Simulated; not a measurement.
Theory: DFT PBE, scalar-relativistic, plane waves, PAW. Several structures of Al₃Cl from a search were relaxed, and the powder pattern of one of them was computed from 10° to 70° in 2θ (λ = 1.5406 Å).

Cu Kα1 powder pattern (kinematic, no thermal factors).
2θ (°) (relative intensity): 15.43 (15), 29.90 (44), 31.14 (93), 32.02 (48), 36.40 (51), 37.64 (81), 39.12 (100), 39.75 (34), 40.90 (2), 43.71 (14), 47.48 (8), 48.64 (17), 49.63 (46), 50.23 (23), 55.41 (68), 59.56 (11), 62.12 (7), 63.22 (4), 64.68 (15), 64.94 (2), 65.44 (29), 67.13 (7), 69.36 (7)

Task: Which structure gives it?
A.

```cif
data_structure
_symmetry_space_group_name_H-M 'Immm'
_symmetry_Int_Tables_number 71
_cell_length_a 2.8799
_cell_length_b 4.7755
_cell_length_c 11.4793
_cell_angle_alpha 90.000
_cell_angle_beta 90.000
_cell_angle_gamma 90.000
_cell_volume 157.87
loop_
_atom_site_label
_atom_site_type_symbol
_atom_site_symmetry_multiplicity
_atom_site_Wyckoff_symbol
_atom_site_fract_x
_atom_site_fract_y
_atom_site_fract_z
_atom_site_occupancy
Al1 Al 4 j 0.00000 0.50000 0.71298 1
Al2 Al 2 a 0.00000 0.00000 0.00000 1
Cl1 Cl 2 d 0.00000 0.50000 0.00000 1
```

B.

```cif
data_structure
_symmetry_space_group_name_H-M 'P-3m1'
_symmetry_Int_Tables_number 164
_cell_length_a 3.1809
_cell_length_b 3.1809
_cell_length_c 18.0767
_cell_angle_alpha 90.000
_cell_angle_beta 90.000
_cell_angle_gamma 120.000
_cell_volume 158.39
loop_
_atom_site_label
_atom_site_type_symbol
_atom_site_symmetry_multiplicity
_atom_site_Wyckoff_symbol
_atom_site_fract_x
_atom_site_fract_y
_atom_site_fract_z
_atom_site_occupancy
Al1 Al 2 d 0.33333 0.66667 0.71143 1
Al2 Al 2 c 0.00000 0.00000 0.82319 1
Al3 Al 2 d 0.66667 0.33333 0.94098 1
Cl1 Cl 2 d 0.66667 0.33333 0.61817 1
```

C.

```cif
data_structure
_symmetry_space_group_name_H-M 'I4/mmm'
_symmetry_Int_Tables_number 139
_cell_length_a 3.9791
_cell_length_b 3.9791
_cell_length_c 22.3417
_cell_angle_alpha 90.000
_cell_angle_beta 90.000
_cell_angle_gamma 90.000
_cell_volume 353.74
loop_
_atom_site_label
_atom_site_type_symbol
_atom_site_symmetry_multiplicity
_atom_site_Wyckoff_symbol
_atom_site_fract_x
_atom_site_fract_y
_atom_site_fract_z
_atom_site_occupancy
Al1 Al 8 g 0.00000 0.50000 0.09010 1
Al2 Al 2 a 0.00000 0.00000 0.00000 1
Al3 Al 2 b 0.50000 0.50000 0.00000 1
Cl1 Cl 4 e 0.00000 0.00000 0.17879 1
```

Result: A. Its strongest line, at 2θ = 39.12°, has d = λ/(2 sin θ) = 2.301 Å and is the (1 0 3) reflection of the conventional Immm cell with a = 2.880 Å, b = 4.776 Å, c = 11.479 Å. The others have their strongest lines at 35.8° (P-3m1); 40.1° (I4/mmm). In energy it lies 122 meV/atom above the lowest of those shown.

These are computed cells and needn't be stable.

Time and hardware: 3 of the runs behind this (PBE cell relaxation; inputs of 4 to 8 atoms) needed 18 s to 2 min of wall time each, on one thread of AMD EPYC 9R45 (Zen 5). Launch command: `dft run input.yaml --threads 1 --pin off --max-ram 2560MiB --backend cpu --events-out ev --progress --plain --runs-dir out`. The hosts were shared, and the program was a development build.
